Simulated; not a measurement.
Input

```yaml
crystal:
  lattice:
    - [0.0, 4.363210871, 4.363210871]
    - [4.363210871, 0.0, 4.363210871]
    - [4.363210871, 4.363210871, 0.0]
  atoms:
    - { symbol: Yb, position: [0.125, 0.125, 0.125] }
    - { symbol: Yb, position: [0.875, 0.875, 0.875] }
hamiltonian:
  xc: rpbe
  pseudopotentials:
    kind: paw
    paw:
      Yb: "pseudopotentials/Yb.paw"
basis:
  ecutwfc: 420
  fft_grid_basis: typed
kpoints:
  mp_grid: { grid: [7, 7, 7], shift: [0, 0, 0] }
magnetization:
  spin_polarized: false
scf:
  occupations: { method: fermi_dirac, width: 0.1 }
  lower_state_search: "off"
output:
  stress: true
```

Output

```
band count auto-derived: 30 (N_el = 48.0; filled up to band 24; 29 by the electrons, moments and atoms)
Engine: dft, aarch64-unknown-linux-gnu
Pseudopotentials: kind: paw
Pseudopotential: Yb, paw, valence charge 24, recommended cutoff 420 eV (normal) 
Functional definition: RPBE
  parameter kappa = 0.804
  parameter beta = 0.06672455060314922
  exchange = rpbe_x(kappa = kappa, mu = beta*pi^2/3)
  correlation = pbe_c(beta = beta)
Crystal: 2 atoms, lattice volume = 166.130 Å³
Basis set: ecut = 420 eV, 3287 PW (Γ)
Bands: 30, of which v1, the nominal top of the filled ones, is band 24 counted from 1 (23 counted from 0)
Symmetry: 48 space group operations
Space group: Fd-3m (ITA 227), of the structure as read, at distance tolerance 5.5e-5 Å
k-points: 20 of 343
Non-local potential: Yb, projectors of the file, l = 0: 3, l = 1: 2, l = 2: 2, l = 3: 3
PAW form: soft (Blöchl's): semilocal exchange-correlation on the pseudo side does not see the compensation charge
PAW frozen core: Yb, regenerated for the run's functional, and the local potential with it (the file was generated under x = pbe(κ = 0.804, μ = 0.2195149727645171), c = pbe(β = 0.06672455060314922))
PAW one-centre angular grid: Yb, 590 points (default); XC on 64 Gauss nodes
Initial density: superposition of atomic densities (neutral atoms: chi_scale 0, normalization atom), corrected by the library's trained network
Initial wavefunctions: pseudopotential atomic-orbital guess
Functional: x = rpbe, c = pbe(β = 0.06672455060314922)
SCF iter   1: F=—  HF=-27612.413421 eV  |F-HF|=—  |Δ(HF+E_count)|=         —  Δρ=7.97e-3  dr2=9.55e-2  ethr=1.77e-3  ⟨swp⟩=5.2  Hψ=2400  notcnv=0
SCF iter   2: F=—  HF=-27613.288635 eV  |F-HF|=—  |Δ(HF+E_count)|=   8.75e-1  Δρ=1.26e-1  dr2=2.44e1  ethr=1.99e-4  ⟨swp⟩=3.1  Hψ=1760  notcnv=0  recentre
SCF iter   3: F=—  HF=-27612.391931 eV  |F-HF|=—  |Δ(HF+E_count)|=   8.97e-1  Δρ=7.14e-3  dr2=7.64e-2  ethr=1.99e-4  ⟨swp⟩=3.0  Hψ=1751  notcnv=0
SCF iter   4: F=—  HF=-27612.382770 eV  |F-HF|=—  |Δ(HF+E_count)|=   9.16e-3  Δρ=5.33e-3  dr2=4.41e-2  ethr=1.59e-4  ⟨swp⟩=1.0  Hψ=760  notcnv=0
SCF iter   5: F=—  HF=-27612.372707 eV  |F-HF|=—  |Δ(HF+E_count)|=   1.01e-2  Δρ=1.20e-3  dr2=2.94e-3  ethr=9.18e-5  ⟨swp⟩=1.0  Hψ=600  notcnv=0
SCF iter   6: F=—  HF=-27612.363866 eV  |F-HF|=—  |Δ(HF+E_count)|=   8.84e-3  Δρ=7.60e-3  dr2=8.86e-2  ethr=6.14e-6  ⟨swp⟩=2.2  Hψ=1218  notcnv=0
SCF iter   7: F=—  HF=-27612.358853 eV  |F-HF|=—  |Δ(HF+E_count)|=   5.01e-3  Δρ=3.21e-3  dr2=1.60e-2  ethr=6.14e-6  ⟨swp⟩=2.1  Hψ=1147  notcnv=0
SCF iter   8: F=—  HF=-27612.357832 eV  |F-HF|=—  |Δ(HF+E_count)|=   1.02e-3  Δρ=1.74e-3  dr2=4.96e-3  ethr=6.14e-6  ⟨swp⟩=1.0  Hψ=600  notcnv=0
SCF iter   9: F=—  HF=-27612.357468 eV  |F-HF|=—  |Δ(HF+E_count)|=   3.64e-4  Δρ=8.24e-4  dr2=1.10e-3  ethr=6.14e-6  ⟨swp⟩=1.3  Hψ=606  notcnv=0
SCF iter  10: F=—  HF=-27612.357365 eV  |F-HF|=—  |Δ(HF+E_count)|=   1.03e-4  Δρ=2.94e-4  dr2=1.53e-4  ethr=2.30e-6  ⟨swp⟩=1.2  Hψ=604  notcnv=0
SCF iter  11: F=—  HF=-27612.357364 eV  |F-HF|=—  |Δ(HF+E_count)|=   9.68e-7  Δρ=1.07e-4  dr2=1.90e-5  ethr=3.18e-7  ⟨swp⟩=1.6  Hψ=652  notcnv=0
SCF iter  12: F=—  HF=-27612.357415 eV  |F-HF|=—  |Δ(HF+E_count)|=   5.09e-5  Δρ=2.01e-5  dr2=5.65e-7  ethr=3.97e-8  ⟨swp⟩=2.0  Hψ=956  notcnv=0
SCF iter  13: F=-27612.357415 eV  HF=-27612.357415 eV  |F-HF|=1.02e-8  |Δ(HF+E_count)|=   4.75e-8  Δρ=1.98e-6  dr2=6.46e-9  ethr=2.08e-10  ⟨swp⟩=4.0  Hψ=2890  notcnv=0
SCF 1 converged in 13 iterations: F = -27612.357415 eV  dr2 = 6.46e-9
SCF converged after 13 iterations
Free energy (F): -27612.357415 eV
Harris-Foulkes:  -27612.357415 eV  (|F-HF|=1.02e-8)
Internal energy: -27612.212745 eV  (E = F + TS)
E sigma→0 (E₀):  -27612.285080 eV
Entropy (-TS):   -0.144670 eV (-72.335 meV/atom)
Fermi energy:    3.488157 eV
--- Per-component energies (eV) ---
  E_band       = -360.542816
  E_kinetic    = 691.681492
  E_local      = -16496.104861  (includes V_loc(G=0)·N_el)
  E_nonlocal   = 1128.506421
  E_hartree    = 7251.259222
  E_xc         = -318.132302
  E_vxc        = -394.060638  (∫ρ·V_xc dr)
  E_paw        = -14749.144580  (= ΣΔE_a)
  E_vpaw       = 206.910803  (= ΣTr[D̂ρ^β])
  E_aug_tail   = 0.000006  (compensation charges beyond the density's cutoff)
  E_ewald      = -5119.986062
  E_core_change = -0.292079  (= ΣΔE_core)
  E_smearing   = -0.144670  (= −TS)
  E_closure    = 0.000000  (closes the sum)
  Σ components = -27612.357415   (vs F -27612.357415, Δ=0.00e0)
--- Stress (GPa, compression-positive) ---
        0.286231       0.000000      -0.000000
        0.000000       0.286231       0.000000
        0.000000       0.000000       0.286231
  P = ⅓ Tr σ = 0.2862 GPa (2.862 kbar)
```

The RPBE equation of state behind this (2 atoms in its input) took 4.8 s of wall time on 2 threads (processor not recorded). The program was a development build.
